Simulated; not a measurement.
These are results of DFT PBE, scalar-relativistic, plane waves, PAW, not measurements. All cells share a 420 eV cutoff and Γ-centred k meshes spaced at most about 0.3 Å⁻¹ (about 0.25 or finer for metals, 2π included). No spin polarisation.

All energies are static (0 K, no zero-point motion).

Problem. Order these relaxed structures of LaNb2N2 by energy, lowest first, with the energy over the lowest of them.
A.

```xyz
10
Lattice="6.9717 0.0000 0.0000 0.0000 6.9717 0.0000 0.0000 0.0000 3.7569" Properties=species:S:1:pos:R:3 pbc="T T T"
La    0.0000    0.0000    0.0000
La    3.4859    3.4859    0.0000
Nb    2.4496    5.9355    1.8784
Nb    1.0363    2.4496    1.8784
Nb    4.5221    1.0363    1.8784
Nb    5.9355    4.5221    1.8784
N     1.0151    4.5009    1.8784
N     2.4708    1.0151    1.8784
N     5.9567    2.4708    1.8784
N     4.5009    5.9567    1.8784
```

B.

```xyz
5
Lattice="3.6152 0.0000 0.0000 -1.8076 3.1308 0.0000 0.0000 0.0000 6.7528" Properties=species:S:1:pos:R:3 pbc="T T T"
La    0.0000    0.0000    0.0000
Nb    0.0000    2.0872    4.2600
Nb    1.8076    1.0436    2.4928
N     0.0000    2.0872    1.9403
N     1.8076    1.0436    4.8126
```

C.

```xyz
5
Lattice="3.4686 0.0000 0.0000 -1.7343 3.0039 0.0000 0.0000 0.0000 8.5147" Properties=species:S:1:pos:R:3 pbc="T T T"
La    0.0000    0.0000    0.0000
Nb    0.0000    2.0026    5.6465
Nb    1.7343    1.0013    2.8681
N     0.0000    0.0000    5.7932
N     0.0000    0.0000    2.7215
```

D.

```xyz
5
Lattice="-1.5587 1.5587 7.6837 1.5587 -1.5587 7.6837 1.5587 1.5587 -7.6837" Properties=species:S:1:pos:R:3 pbc="T T T"
La    0.0000    0.0000    0.0000
Nb    0.0000    0.0000    4.8432
Nb    0.0000    0.0000   10.5242
N     0.0000    0.0000    2.6382
N     0.0000    0.0000   12.7293
```

Solution. D (0 meV/atom), B (41 meV/atom), C (275 meV/atom), A (601 meV/atom). Forms: D I4/mmm; B P-3m1; C P-3m1; A P4/mbm. Counting N atoms around La and Nb (those within 1.25 times the shortest such distance or 1.15 times the sum of covalent radii): D has La 2, Nb 5; B has La 6, Nb 4; C has La 2, Nb 3; A has La 8, Nb 3. All come from invented guesses.

A magnetic state wasn't ruled out in cells without spin, among them I4/mmm, P-3m1 at 15.3 Å³/atom, P-3m1 at 17.7 Å³/atom. Cells relaxed within their symmetry can be saddle points. Some types were kept out of the candidates beforehand, so the set may lack a known form.
